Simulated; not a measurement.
# EuF2 (fluorite): how the settings move a single-point run

How sensitive is a single-point run of EuF2 (fluorite) to its settings? A reference run comes first, then three runs with altered input.

Method: reference: DFT PBE+U, scalar-relativistic, plane waves, PAW.

2 further runs of the same task are left out: 1 that didn't finish, 1 set aside as unsound or not needed.

**1. The starting structure**

It takes space group Fm-3m (No. 225, cubic). Conventional cell: a = 5.796 Å, b = 5.796 Å, c = 5.796 Å, α = 90.00°, β = 90.00°, γ = 90.00°. Eu (site symmetry m-3m) is surrounded by 8 F at 2.51 Å. Around F (site symmetry -43m) lie 4 Eu at 2.51 Å.

Coordinates:

```
CELL_PARAMETERS angstrom
0.00000 2.89800 2.89800
2.89800 0.00000 2.89800
2.89800 2.89800 0.00000
ATOMIC_POSITIONS crystal
Eu 0.00000 0.00000 0.00000
F 0.25000 0.25000 0.25000
F 0.75000 0.75000 0.75000
```

**2. Reference**

input.yaml reads:

```yaml
crystal:
  lattice:
    - [0.0, 2.897999016, 2.897999016]
    - [2.897999016, 0.0, 2.897999016]
    - [2.897999016, 2.897999016, 0.0]
  atoms:
    - { symbol: Eu, position: [0.0, 0.0, 0.0], spin: 7.0 }
    - { symbol: F, position: [0.25, 0.25, 0.25] }
    - { symbol: F, position: [0.75, 0.75, 0.75] }
basis:
  ecutwfc: 420
  ecutrho_ratio: 4
kpoints:
  mp_grid: { grid: [8, 8, 8] }
hamiltonian:
  xc: pbe
  hubbard: { sites: [{ species: Eu, l: f, u_eff: 6.0 }] }
scf:
  occupations: { method: gaussian, width: 0.05 }
  lower_state_search: "off"
output:
  forces: true
  stress: true
  eigenvalues: true
  populations: true
  hubbard: { sites: [{ species: Eu, l: f }] }
magnetization:
  spin_polarized: true
checkpoint:
  read: start.run
  write: ck
  compress: false
  write_wavefunctions: false
  write_every: 100000
```

Command:

```console
$ dft run input.yaml --threads 4 --pin off --max-ram 6144MiB --backend cpu --events-out ev --progress --plain --runs-dir out
```

The main lines of its log:

```text
[...]
Basis set: ecut = 420 eV, 941 PW (Γ), exchange–correlation on 60×60×60 points (8 copies of the dense FFT grid, shifted against one another)
[...]
Magnetic group: BNS 225.116 (UNI 1618), of the structure as read, at distance tolerance 3.7e-5 Å
k-points: 29 of 512
[...]
SCF iter   1: F=—  HF=-10388.804098 eV  |F-HF|=—  |Δ(HF+E_count)|=         —  Δρ=2.62e-5 (↑2.62e-5 ↓2.55e-5)  dr2=2.72e-7  dr2_m=2.91e-8  M=7.000 μB ∫|m|=7.057 μB  β_m=0.30  ethr=7.05e-9  ⟨swp⟩=4.2  Hψ=12039  notcnv=0
preconditioner: auto → none  [insulator: Δε(μ)=2.517 eV  Ē_g=17.705 eV  σ=0.050 eV  W_gap=1.00  n_scr=14 (ndim 8)  ℏωp=28.7 eV  f_vac=0.148  D(μ)=0.00/eV (n_scr^D=0)  ε∞_Penn≈3.6]
SCF iter   2: F=-10388.804098 eV  HF=-10388.804098 eV  |F-HF|=1.17e-7  |Δ(HF+E_count)|=   1.12e-7  Δρ=1.39e-5 (↑1.37e-5 ↓1.39e-5)  dr2=5.66e-8  dr2_m=7.21e-9  M=7.000 μB ∫|m|=7.057 μB  ethr=3.23e-10  ⟨swp⟩=4.7  Hψ=6227  notcnv=0
[...]
SCF converged after 2 iterations
Magnetization: 7.0000 μB (19.0000 up, 12.0000 down)
[...]
Free energy (F): -10388.804098 eV
[...]
E sigma→0 (E₀):  -10388.804098 eV
Fermi energy:    10.350585 eV
[...]
  P = ⅓ Tr σ = 4.2361 GPa (42.361 kbar)
[...]
```

Run time: 1.8 s. Hardware: 4 threads of Intel Xeon Platinum 8259CL at 2.50GHz (Skylake/Cascade Lake), shared host; peak memory 0.47 GiB.

**3. Changed: ecutwfc 25.7 Ry, ecutrho_ratio 9, lower_state_search left out**

input.yaml reads:

```yaml
crystal:
  lattice:
    - [0.0, 2.897999016, 2.897999016]
    - [2.897999016, 0.0, 2.897999016]
    - [2.897999016, 2.897999016, 0.0]
  atoms:
    - { symbol: Eu, position: [0.0, 0.0, 0.0], spin: 7.0 }
    - { symbol: F, position: [0.25, 0.25, 0.25] }
    - { symbol: F, position: [0.75, 0.75, 0.75] }
basis:
  ecutwfc: "25.7 Ry"
  ecutrho_ratio: 9
kpoints:
  mp_grid: { grid: [8, 8, 8] }
hamiltonian:
  xc: pbe
  hubbard: { sites: [{ species: Eu, l: f, u_eff: 6.0 }] }
scf:
  occupations: { method: gaussian, width: 0.05 }
output:
  forces: true
  stress: true
magnetization:
  spin_polarized: true
```

Command:

```console
$ dft run input.yaml --threads 4 --pin off --max-ram 6144MiB --backend cpu --events-out ev --progress --plain --runs-dir out
```

What it wrote (excerpt; [...] marks lines left out):

```text
Warning: basis.ecutwfc = 349.6663132609458 eV is below the records' recommended 420 eV, and the density's cutoff is lower with it unless basis.ecutrho_ratio is high enough to keep the records' density cutoff: compare with a run at a higher cutoff
Warning: RAYON_NUM_THREADS=4 ignored (pool sized by the plan → 4); use --threads N
Eu: projections on atomic orbitals take those of the free atom [Kr 4d10] 4f7 5s2 5p6 5d0 6s2, of charge +0.00 (hamiltonian.pseudopotentials.projection_atoms); the dataset's partial waves leave at most 1.0e-3 of an orbital's norm unspanned inside its sphere
F: projections on atomic orbitals take those of the free atom [He] 2s2 2p5, of charge +0.00 (hamiltonian.pseudopotentials.projection_atoms); the dataset's partial waves leave at most 1.6e-8 of an orbital's norm unspanned inside its sphere
[...]
Pseudopotentials: kind: paw
Pseudopotential: Eu, paw, valence charge 17, recommended cutoff 420 eV (normal), Eu.paw
Pseudopotential: F, paw, valence charge 7, recommended cutoff 420 eV (normal), F.paw
Functional definition: PBE
[...]
Crystal: 3 atoms, lattice volume = 48.677 Å³
Basis set: ecut = 349.6663132609458 eV, 725 PW (Γ), exchange–correlation on 80×80×80 points (8 copies of the dense FFT grid, shifted against one another)
Bands: 27, of which v1, the nominal top of the filled ones, is band 16 counted from 1 (15 counted from 0)
Symmetry: 48 space group operations
Space group: Fm-3m (ITA 225), of the structure as read, at distance tolerance 3.7e-5 Å
[...]
iteration 1: the SCF starts in the orbital order of the open f shells that the search before it chose, by its bands or by converging an SCF in each of two, with that order's moments; no other order was found more than 0.2 meV higher (one found slightly lower counts as degenerate)
[...]
SCF iter   5: F=-10388.573735 eV  HF=-10388.573735 eV  |F-HF|=2.51e-8  |Δ(HF+E_count)|=   3.94e-8  Δρ=4.80e-6 (↑4.60e-6 ↓4.80e-6)  dr2=6.38e-9  dr2_m=6.92e-9  M=7.000 μB ∫|m|=7.057 μB  ethr=6.28e-11  ⟨swp⟩=1.9  Hψ=4272  notcnv=0
[...]
SCF converged after 12 iterations (7 of them in the search for the orbital order of the open f shells)
an eigenvalue changed by more than its tolerance at an iteration that met the thresholds in force, so the SCF went on 1 time: the last check found none over its tolerance
Magnetization: 7.0000 μB (19.0000 up, 12.0000 down)
Absolute magnetization: 7.0567 μB (∫|ρ↑−ρ↓|, with the PAW one-centre terms)
Spin contamination: 0.0052 ħ² per cell (⟨S²⟩ above its minimum at these occupations)
Per-site moments (μB) at R_I (Å): [(6.765539641097317, 1.035268066799301), (-0.004414146610919189, 1.035268066799301), (-0.004414146610919246, 1.035268066799301)]
Free energy (F): -10388.573735 eV
[...]
E sigma→0 (E₀):  -10388.573735 eV
Fermi energy:    10.348596 eV
[...]
--- Forces (eV/Å), atoms counted from 1 ---
  atom   1  Eu     0.00000000    -0.00000000    -0.00000000
  atom   2  F     -0.00000000    -0.00000000     0.00000000
  atom   3  F     -0.00000000    -0.00000000     0.00000000
[...]
--- Stress (GPa, compression-positive) ---
        4.087265       0.000000       0.000000
       -0.000000       4.087265      -0.000000
        0.000000       0.000000       4.087265
  P = ⅓ Tr σ = 4.0873 GPa (40.873 kbar)
--- Band table (eV; the first three rows and the last of 58) ---
[... band rows left out ...]
[...]
Occupation matrices written to <dir>
```

Wall time 4.3 s (4 threads of Intel Xeon Platinum 8259CL at 2.50GHz (Skylake/Cascade Lake), shared host); peak memory 0.48 GiB.

Changing the cutoff, numerical grids and search for lower states moves the energy by +76.8 meV/atom. The log warns that the cutoff is under what these potentials recommend, so the shift holds truncation error.

**4. Variant: ecutrho_ratio 9, lower_state_search left out**

Changes to input.yaml since step 2:

```diff
@@ -11,3 +11,3 @@
   ecutwfc: 420
-  ecutrho_ratio: 4
+  ecutrho_ratio: 9
 kpoints:
@@ -19,3 +19,2 @@
   occupations: { method: gaussian, width: 0.05 }
-  lower_state_search: "off"
 output:
@@ -23,12 +22,3 @@
   stress: true
-  eigenvalues: true
-  populations: true
-  hubbard: { sites: [{ species: Eu, l: f }] }
 magnetization:
   spin_polarized: true
-checkpoint:
-  read: start.run
-  write: ck
-  compress: false
-  write_wavefunctions: false
-  write_every: 100000
```

Command:

```console
$ dft run input.yaml --threads 4 --pin off --max-ram 6144MiB --backend cpu --events-out ev --progress --plain --runs-dir out
```

What it wrote (excerpt; [...] marks lines left out):

```text
Warning: RAYON_NUM_THREADS=4 ignored (pool sized by the plan → 4); use --threads N
Eu: projections on atomic orbitals take those of the free atom [Kr 4d10] 4f7 5s2 5p6 5d0 6s2, of charge +0.00 (hamiltonian.pseudopotentials.projection_atoms); the dataset's partial waves leave at most 1.0e-3 of an orbital's norm unspanned inside its sphere
F: projections on atomic orbitals take those of the free atom [He] 2s2 2p5, of charge +0.00 (hamiltonian.pseudopotentials.projection_atoms); the dataset's partial waves leave at most 1.6e-8 of an orbital's norm unspanned inside its sphere
[...]
Pseudopotentials: kind: paw
Pseudopotential: Eu, paw, valence charge 17, recommended cutoff 420 eV (normal), Eu.paw
Pseudopotential: F, paw, valence charge 7, recommended cutoff 420 eV (normal), F.paw
Functional definition: PBE
[...]
Crystal: 3 atoms, lattice volume = 48.677 Å³
[...]
Magnetization: 7.0000 μB (19.0000 up, 12.0000 down)
Absolute magnetization: 7.0568 μB (∫|ρ↑−ρ↓|, with the PAW one-centre terms)
Spin contamination: 0.0052 ħ² per cell (⟨S²⟩ above its minimum at these occupations)
Per-site moments (μB) at R_I (Å): [(6.765965524739982, 1.035268066799301), (-0.004438473768164975, 1.035268066799301), (-0.004438473768164436, 1.035268066799301)]
Free energy (F): -10388.804115 eV
[...]
E sigma→0 (E₀):  -10388.804115 eV
Fermi energy:    10.350691 eV
[...]
--- Forces (eV/Å), atoms counted from 1 ---
  atom   1  Eu     0.00000000    -0.00000000    -0.00000000
  atom   2  F     -0.00000000    -0.00000000     0.00000000
  atom   3  F     -0.00000000    -0.00000000    -0.00000000
[...]
--- Stress (GPa, compression-positive) ---
        4.234608      -0.000000      -0.000000
       -0.000000       4.234608       0.000000
       -0.000000      -0.000000       4.234608
  P = ⅓ Tr σ = 4.2346 GPa (42.346 kbar)
--- Band table (eV; the first three rows and the last of 58) ---
[... band rows left out ...]
[...]
Occupation matrices written to <dir>
```

Run time: 4.8 s. Hardware: 4 threads of Intel Xeon Platinum 8259CL at 2.50GHz (Skylake/Cascade Lake), shared host; peak memory 0.54 GiB.

Changing the numerical grids and search for lower states leaves the energy as it was (0.0 meV/atom).

**5. Changing settings: lower_state_search full**

Changes to input.yaml since step 2:

```diff
@@ -19,3 +19,3 @@
   occupations: { method: gaussian, width: 0.05 }
-  lower_state_search: "off"
+  lower_state_search: full
 output:
@@ -23,12 +23,3 @@
   stress: true
-  eigenvalues: true
-  populations: true
-  hubbard: { sites: [{ species: Eu, l: f }] }
 magnetization:
   spin_polarized: true
-checkpoint:
-  read: start.run
-  write: ck
-  compress: false
-  write_wavefunctions: false
-  write_every: 100000
```

Command:

```console
$ dft run input.yaml --threads 4 --pin off --max-ram 6144MiB --backend cpu --events-out ev --progress --plain --runs-dir out
```

What it wrote (excerpt; [...] marks lines left out):

```text
Warning: RAYON_NUM_THREADS=4 ignored (pool sized by the plan → 4); use --threads N
Eu: projections on atomic orbitals take those of the free atom [Kr 4d10] 4f7 5s2 5p6 5d0 6s2, of charge +0.00 (hamiltonian.pseudopotentials.projection_atoms); the dataset's partial waves leave at most 1.0e-3 of an orbital's norm unspanned inside its sphere
F: projections on atomic orbitals take those of the free atom [He] 2s2 2p5, of charge +0.00 (hamiltonian.pseudopotentials.projection_atoms); the dataset's partial waves leave at most 1.6e-8 of an orbital's norm unspanned inside its sphere
the run goes by scf.lower_state_search full: where its kind and settings allow, a search for a lower-energy state can add stability tests and further SCF calculations, which can take many times as long as the SCF (see the manual's entry of the key); standard usually adds fewer, off none
[...]
Pseudopotentials: kind: paw
[...]
Magnetization: 7.0000 μB (19.0000 up, 12.0000 down)
Absolute magnetization: 7.0568 μB (∫|ρ↑−ρ↓|, with the PAW one-centre terms)
Spin contamination: 0.0052 ħ² per cell (⟨S²⟩ above its minimum at these occupations)
Per-site moments (μB) at R_I (Å): [(6.765966952075983, 1.035268066799301), (-0.0044383694139123525, 1.035268066799301), (-0.0044383694139126465, 1.035268066799301)]
Free energy (F): -10388.804098 eV
[...]
E sigma→0 (E₀):  -10388.804098 eV
Fermi energy:    10.350700 eV
[...]
--- Forces (eV/Å), atoms counted from 1 ---
  atom   1  Eu     0.00000000    -0.00000000     0.00000000
  atom   2  F      0.00000000     0.00000000     0.00000000
  atom   3  F      0.00000000     0.00000000     0.00000000
[...]
--- Stress (GPa, compression-positive) ---
        4.234690       0.000000       0.000000
       -0.000000       4.234690      -0.000000
        0.000000      -0.000000       4.234690
  P = ⅓ Tr σ = 4.2347 GPa (42.347 kbar)
--- Band table (eV; the first three rows and the last of 58) ---
[... band rows left out ...]
[...]
Occupation matrices written to <dir>
```

Run time: 47 s. Hardware: 4 threads of Intel Xeon Platinum 8259CL at 2.50GHz (Skylake/Cascade Lake), shared host; peak memory 1.2 GiB.

The changed input (search for lower states) leaves the energy the same to the digits printed.

**6. Side by side**

| run | ending | energy change | pressure (GPa) | gap (eV) | abs. moment (μB) | force (eV/Å) | cycles | time |
| --- | --- | --- | --- | --- | --- | --- | --- | --- |
| reference | converged | 0 | 4.2 | 2.52 | 7.06 | 0.00 | - | 1.8 s |
| 1: ecutwfc 25.7 Ry, ecutrho_ratio 9, lower_state_search left out | converged | +76.8 meV/atom | 4.1 | 2.51 | 7.06 | 0.00 | 12 | 4.3 s |
| 2: ecutrho_ratio 9, lower_state_search left out | converged | 0.0 meV/atom | 4.2 | 2.52 | 7.06 | 0.00 | 12 | 4.8 s |
| 3: lower_state_search full | converged | 0.0 meV/atom | 4.2 | 2.52 | 7.06 | 0.00 | 12 | 47 s |

Times don't compare one to one where runs were asked for different outputs or read a saved state (see the inputs); cycles may leave out searches for a lower state.

Residual by cycle in the longest SCF loop of each run; runs are numbered as in the table. The quantity is the density residual dr2, in eV.

| cycle | reference | run 1 | run 2 | run 3 |
| --- | --- | --- | --- | --- |
| 1 | 2.7e-7 | 5.51 | 5.64 | 5.65 |
| 2 | 5.7e-8 | 0.639 | 0.622 | 0.627 |
| 3 | - | 0.122 | 0.123 | 0.121 |
| 4 | - | 0.0258 | 0.0316 | 0.0348 |
| 5 | - | 0.00185 | 0.00184 | 0.00166 |
| 6 | - | 1.1e-4 | 1.2e-4 | 1.6e-4 |
| 7 | - | 1.7e-5 | 1.6e-5 | 1.7e-5 |

What this shows: Of the converged runs whose energies compare with the reference's, «ecutwfc 25.7 Ry, ecutrho_ratio 9, lower_state_search left out» moves the energy most (+76.8 meV/atom). Run 1 ran under the cutoff that the potentials recommend, as the log warns, so basis error is mixed into its values. Of the variants the dearest is «lower_state_search full» (47 s), the cheapest «ecutwfc 25.7 Ry, ecutrho_ratio 9, lower_state_search left out» (4.3 s), on a shared host. The gap of the reference lacks spin-orbit coupling, though the cell holds Eu.
